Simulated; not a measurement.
Trial structure of La3HfO, not yet relaxed:

Space group P6/mmm (No. 191). a = 6.065 Å, b = 6.065 Å, c = 4.693 Å, α = 90.00°, β = 90.00°, γ = 120.00°
```
atom  site  symmetry       x       y       z
  La    3g       mmm  0.5000  0.0000  0.5000
  Hf    1a     6/mmm  0.0000  0.0000  0.0000
   O    1b     6/mmm  0.0000  0.0000  0.5000
```

All numbers below come from an electronic-structure code, DFT PBE, scalar-relativistic, plane waves, PAW. Cutoff 420 eV; k points 3×3×4 on the computed 5-atom cell (Γ-centred); Gaussian smearing, width 0.10 eV; no spin polarisation.

The zero of energy is the elements' standard structures at the same level (O₂ as a molecule); no fitted shifts are applied.

**Question.** What does a single point on this coarse mesh give?

**Answer.** The pressure is -4.2 GPa (the mean over three directions, positive in compression), the largest force is 0.00 eV/Å (symmetry fixes the atoms), and the energy is −0.10 eV/atom against the elements. The shortest distance is 2.35 Å.

**Question.** How much does it gain on relaxing, and where does it end?

**Answer.** Relaxing gains about 0.47 eV/atom (the start's value is from the coarse mesh, so the gain is rough) in 14 ionic steps and ends at −0.57 eV/atom on the finer mesh. The symmetry stays P6/mmm (No. 191). The volume per atom grows by 0.8 %, from 29.9 to 30.1 Å³. The shortest distance goes from 2.35 Å (Hf–O) to 1.97 Å (Hf–O). The ratio c/a of the conventional cell changes by a factor of 0.77. Conventional cell: a = 6.649 Å, c = 3.937 Å. La has 4 La at 3.32 Å, 2 O at 3.32 Å, 4 Hf at 3.86 Å and 2 La at 3.94 Å; Hf is surrounded by 2 O at 1.97 Å, 12 La at 3.86 Å and 2 Hf at 3.94 Å; O is surrounded by 2 Hf at 1.97 Å and 6 La at 3.32 Å.

The last run used a 6×6×10 mesh (in the run's order of axes) for its 5-atom cell and Gaussian smearing of 0.10 eV. These runs have no spin–orbit coupling, which can matter for Hf. The cell is a metal run without spin; a magnetic state may lie lower. The relaxation can't lower the symmetry of the start. A structure relaxed within its symmetry needn't be a true minimum. Another cell of La3HfO relaxed alike, in Pm-3m, lies 0.43 eV/atom lower, so this cell isn't the stable form at this level.

Wall times with 5 atoms in the input, where recorded: PBE single point, 9.4 s; PBE cell relaxation (3 runs), 99 s to 2.9 min each. They ran on one thread of AMD EPYC (Zen 3). Launch command: `dft run input.yaml --threads 1 --pin off --max-ram 2560MiB --backend cpu --events-out ev --progress --plain --runs-dir out`. Each time covers all that its run computed. The hosts were shared, so the times are rough. The program was a development build.
